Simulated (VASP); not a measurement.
Input and output of a VASP PBEsol single-point calculation on SiO2 (distorted fluorite)

INCAR

```
GGA = PS
SIGMA = 0.02
ISIF = 2
ENCUT = 520
LCHARG = .TRUE.
LREAL = .FALSE.
NELM = 120
ISMEAR = -1
LELF = .TRUE.
EDIFF = 1E-7
PREC = Accurate
LASPH = .TRUE.
NSW = 0
IBRION = -1
LWAVE = .FALSE.
NBANDS = 15
```

KPOINTS

```
KPOINTS created by Atomic Simulation Environment
0
Gamma
8 8 8
0 0 0
```

POSCAR

```
Si O
 1.0000000000000000
    -0.0369000000000000    2.2582000000000000    2.1472000000000002
     2.2566000000000002   -0.0870000000000000    2.1972999999999998
     2.2166000000000001    2.2684000000000002   -0.0471000000000000
 Si  O
   1   2
Cartesian
  0.0198625300000000  2.2477902600000004  2.1573131500000002
  1.1332707900000001  1.1060745800000000  1.1036285099999998
  3.3771571600000003  3.3361155800000000  3.1968123400000001
```

VASP ran with the recommended PBE PAW datasets (16 valence electrons in the cell).

Command

```
mpirun -np 1 vasp_std
```

From OUTCAR

```
k-points           NKPTS =    260   k-points in BZ     NKDIM =    260   number of bands    NBANDS=     15

   NELECT =      16.0000    total number of electrons

   dimension x,y,z NGX =    24 NGY =   24 NGZ =   24
   dimension x,y,z NGXF=    48 NGYF=   48 NGZF=   48

  energy-cutoff  :      520.00
  volume of cell :       22.83
      direct lattice vectors                 reciprocal lattice vectors
    -0.036900000  2.258200000  2.147200000    -0.218166871  0.218016327  0.232686835
     2.256600000 -0.087000000  2.197300000     0.218027220 -0.208419431  0.222940556
     2.216600000  2.268400000 -0.047100000     0.225547874  0.215809839 -0.223090100

 k-points in reciprocal lattice and weights: KPOINTS created by Atomic Simulation Env
   0.00000000  0.00000000  0.00000000       0.002
   0.12500000  0.00000000 -0.00000000       0.004
   0.25000000  0.00000000 -0.00000000       0.004
   0.37500000  0.00000000 -0.00000000       0.004
   0.50000000  0.00000000 -0.00000000       0.002
  -0.00000000  0.12500000  0.00000000       0.004
   0.12500000  0.12500000  0.00000000       0.004
   0.25000000  0.12500000 -0.00000000       0.004
   ...

 E-fermi :  10.7029

 k-point     1 :       0.0000    0.0000    0.0000
  band No.  band energies     occupation
      1     -13.3542      2.00000
      2      -6.1253      2.00000
      3       3.6173      2.00000
      4       3.8194      2.00000
      5       4.1083      2.00000
      6       6.8601      2.00000
      7       7.5011      2.00000
      8       8.2775      2.00000
      9      12.2258      0.00000
     10      15.0390      0.00000
     11      15.7407      0.00000
     12      16.4744      0.00000
     13      21.5780      0.00000
     14      22.6842      0.00000
     15      24.5444      0.00000

 k-point     2 :       0.1250    0.0000   -0.0000
  band No.  band energies     occupation
      1     -13.1202      2.00000
      2      -6.4344      2.00000
      3       3.5890      2.00000
      4       3.7007      2.00000
      5       4.0625      2.00000
      6       6.3504      2.00000
      7       7.1350      2.00000
      8       7.8599      2.00000
      9      13.2325      0.00000
     10      15.4392      0.00000
     11      16.0273      0.00000
     12      16.7108      0.00000
     13      22.1122      0.00000
     14      23.0989      0.00000
     15      25.3946      0.00000

 k-point     3 :       0.2500    0.0000   -0.0000
  band No.  band energies     occupation
      1     -12.4371      2.00000
      2      -7.3077      2.00000
      3       3.0703      2.00000
      4       3.8317      2.00000
      5       4.0568      2.00000
      6       5.4595      2.00000
      7       6.3953      2.00000
      8       6.9948      2.00000
      9      14.8393      0.00000
     10      16.5443      0.00000
     11      17.0432      0.00000
     12      17.8415      0.00000
     13      23.2566      0.00000
     14      23.7973      0.00000
     15      26.6887      0.00000

 k-point     4 :       0.3750    0.0000   -0.0000
  band No.  band energies     occupation
      1     -11.3667      2.00000
      2      -8.5820      2.00000
      3       2.5288      2.00000
      4       4.0877      2.00000
      5       4.1980      2.00000
      6       4.8931      2.00000
      7       5.6146      2.00000
      8       6.0725      2.00000
      9      15.8425      0.00000
     10      18.0761      0.00000
     11      18.8706      0.00000
     12      19.5259      0.00000
     13      23.5904      0.00000
     14      24.1693      0.00000
     15      26.6151      0.00000

 k-point     5 :       0.5000    0.0000   -0.0000
  band No.  band energies     occupation
      1     -10.1160      2.00000
      2      -9.9210      2.00000
      3       2.3168      2.00000
      4       4.1580      2.00000
      5       4.4754      2.00000
      6       4.8168      2.00000
      7       5.1268      2.00000
      8       5.5895      2.00000
      9      16.2592      0.00000
     10      18.8745      0.00000
     11      20.0237      0.00000
     12      20.5540      0.00000
     13      23.0230      0.00000
     14      24.1553      0.00000
     15      26.3326      0.00000

 k-point     6 :      -0.0000    0.1250    0.0000
  band No.  band energies     occupation
      1     -13.1327      2.00000
      2      -6.4675      2.00000
      3       3.5327      2.00000
      4       3.8403      2.00000
      5       4.1060      2.00000
      6       6.5404      2.00000
      7       7.0601      2.00000
      8       7.7996      2.00000
      9      13.1850      0.00000
     10      15.3323      0.00000
     11      16.0362      0.00000
     12      16.8568      0.00000
     13      22.0646      0.00000
     14      23.0952      0.00000
     15      25.2455      0.00000

 k-point     7 :       0.1250    0.1250    0.0000
  band No.  band energies     occupation
      1     -13.0250      2.00000
      2      -6.5645      2.00000
      3       3.2115      2.00000
      4       3.5822      2.00000
      5       4.5865      2.00000
      6       6.0774      2.00000
      7       7.2831      2.00000
      8       7.7525      2.00000
      9      13.0836      0.00000
     10      14.8103      0.00000
     11      16.7526      0.00000
     12      17.1181      0.00000
     13      22.0826      0.00000
     14      23.4482      0.00000
     15      25.7164      0.00000

 k-point     8 :       0.2500    0.1250   -0.0000
  band No.  band energies     occupation
      1     -12.4688      2.00000
      2      -7.1811      2.00000
      3       2.6421      2.00000
      4       3.1938      2.00000
      5       4.5330      2.00000
      6       5.3143      2.00000
      7       7.0858      2.00000
      8       7.6122      2.00000
      9      13.7067      0.00000
     10      15.3544      0.00000
     11      17.8870      0.00000
     12      18.3432      0.00000
     13      22.9896      0.00000
     14      23.8680      0.00000
     15      27.3209      0.00000

 k-point     9 :       0.3750    0.1250   -0.0000
  band No.  band energies     occupation
      1     -11.5175      2.00000
      2      -8.2424      2.00000
      3       1.9201      2.00000
      4       3.0678      2.00000
      5       3.6062      2.00000
      6       5.7691      2.00000
      7       6.5778      2.00000
      8       7.0977      2.00000
      9      14.4719      0.00000
     10      17.0140      0.00000
     11      19.3664      0.00000
     12      19.9388      0.00000
     13      23.5208      0.00000
     14      24.0626      0.00000
     15      28.0918      0.00000

 k-point    10 :       0.5000    0.1250    0.0000
  band No.  band energies     occupation
      1     -10.2902      2.00000
      2      -9.5470      2.00000
      3       1.3450      2.00000
      4       3.1068      2.00000
      5       3.4984      2.00000
      6       5.4742      2.00000
      7       6.2285      2.00000
      8       7.1270      2.00000
      9      15.5180      0.00000
     10      18.4021      0.00000
     11      20.4539      0.00000
     12      20.6969      0.00000
     13      22.4655      0.00000
     14      24.4655      0.00000
     15      28.0405      0.00000

 k-point    11 :      -0.3750    0.1250    0.0000
  band No.  band energies     occupation
      1     -10.8902      2.00000
      2      -8.9293      2.00000
      3       1.2325      2.00000
      4       3.3796      2.00000
      5       4.0414      2.00000
      6       5.0045      2.00000
      7       5.6901      2.00000
      8       7.8051      2.00000
      9      15.8976      0.00000
     10      18.9059      0.00000
     11      19.3387      0.00000
     12      19.9395      0.00000
     13      21.9355      0.00000
     14      24.7210      0.00000
     15      27.9963      0.00000

 k-point    12 :      -0.2500    0.1250    0.0000
  band No.  band energies     occupation
      1     -12.0080      2.00000
      2      -7.7281      2.00000
      3       1.6947      2.00000
      4       4.0185      2.00000
      5       4.6896      2.00000
      6       4.8211      2.00000
      7       5.3235      2.00000
      8       8.4451      2.00000
      9      15.2559      0.00000
     10      17.4110      0.00000
     11      17.6141      0.00000
     12      18.7946      0.00000
     13      22.5651      0.00000
     14      24.1632      0.00000
     15      27.4954      0.00000

 k-point    13 :      -0.1250    0.1250    0.0000
  band No.  band energies     occupation
      1     -12.7828      2.00000
      2      -6.8718      2.00000
      3       2.6084      2.00000
      4       4.1358      2.00000
      5       4.5962      2.00000
      6       5.3372      2.00000
      7       6.1103      2.00000
      8       8.5901      2.00000
      9      14.2170      0.00000
     10      15.9242      0.00000
     11      16.3795      0.00000
     12      17.5418      0.00000
     13      22.8097      0.00000
     14      23.2202      0.00000
     15      26.2817      0.00000

 ...

  Total        1.2121855     -2.3701982      5.4870868     -0.3574087     -0.6427948      0.0834978
  in kB       85.0778779   -166.3536117    385.1140925    -25.0849162    -45.1148939      5.8603396
  external PRESSURE =     101.2794529 kB  Pullay stress =       0.0000000 kB

 POSITION                                       TOTAL-FORCE (eV/Angst)
 -----------------------------------------------------------------------------------
      0.01986      2.24779      2.15731        -0.108423      0.024435     -0.032502
      1.13327      1.10607      1.10363         0.219240      0.098766     -0.951214
      3.37716      3.33612      3.19681        -0.110817     -0.123201      0.983716
 -----------------------------------------------------------------------------------
    total drift:                                0.000237      0.000055     -0.000149

  FREE ENERGIE OF THE ION-ELECTRON SYSTEM (eV)
  ---------------------------------------------------
  free  energy   TOTEN  =       -21.1842008140 eV

  energy  without entropy=      -21.1842008140  energy(sigma->0) =      -21.18420081
```

```json
{
  "gap between bands v and c on the k mesh": "1.17 eV",
  "least direct gap on the k mesh": "1.17 eV",
  "pressure": "10.1 GPa",
  "largest force": "1.00 eV/Å"
}
```

Band v is the last that the valence electrons fill when counted band by band, and c is the next.

The run took about 24 s on one core of a shared host (Intel Xeon 6975P-C) and held 0.19 GiB at most.
